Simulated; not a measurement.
All numbers below come from DFT PBE, scalar-relativistic, plane waves, PAW. All cells share a 420 eV cutoff and Γ-centred k meshes spaced about 0.3 Å⁻¹ or finer (0.25 for metals, 2π included). No spin polarisation in the final relaxations.

Temperature and zero-point effects are left out. All come from trial cells, and lower structures may exist.

Question: Which of these relaxed structures of SiGe₃Pt is the lowest in energy?
A.

```
CELL_PARAMETERS angstrom
4.05771 0.00000 0.00000
-2.02885 3.51408 0.00000
0.00000 0.00000 7.63419
ATOMIC_POSITIONS crystal
Si 0.00000 0.00000 0.44835
Ge 0.66667 0.33333 0.54466
Ge 0.66667 0.33333 0.87986
Ge 0.00000 0.00000 0.12576
Pt 0.33333 0.66667 0.00137
```

B.

```
CELL_PARAMETERS angstrom
4.13029 0.00000 0.00000
-2.06515 3.57694 0.00000
0.00000 0.00000 14.67042
ATOMIC_POSITIONS crystal
Si 0.00000 0.00000 0.50000
Si 0.00000 0.00000 0.00000
Ge 0.33333 0.66667 0.42169
Ge 0.66667 0.33333 0.92169
Ge 0.66667 0.33333 0.57831
Ge 0.33333 0.66667 0.07831
Ge 0.00000 0.00000 0.25000
Ge 0.00000 0.00000 0.75000
Pt 0.66667 0.33333 0.75000
Pt 0.33333 0.66667 0.25000
```

Answer: A. It has space group P3m1 (No. 156); the next, B, with space group P6_3/mmc (No. 194), lies 156 meV/atom higher. Counting Ge atoms around Pt and Si (those within 1.25 times the shortest such distance or 1.15 times the sum of covalent radii), the lowest has Si 4, Pt 6 and the next has Si 6, Pt 5. The lowest holds Ge–Ge pairs (shortest 2.56 Å); in the next the shortest Ge–Ge distance is 3.31 Å.

These runs have no spin–orbit coupling, which can matter for Pt. With atoms moved at random, P3m1 came back. Without a clear test, and held by symmetry: P6_3/mmc. Some types were kept out of the candidates beforehand, so the set may lack a known form.

Run times: 4 of the runs behind this (PBE cell relaxation; inputs of 5 to 10 atoms) took 48 s to 3.5 min of wall time each, on one thread of Intel Xeon at 2.5 GHz (Skylake/Cascade Lake). Launch command: `dft run input.yaml --threads 1 --pin off --max-ram 2560MiB --backend cpu --events-out ev --progress --plain --runs-dir out`. The hosts were shared with other jobs. The program was a development build.
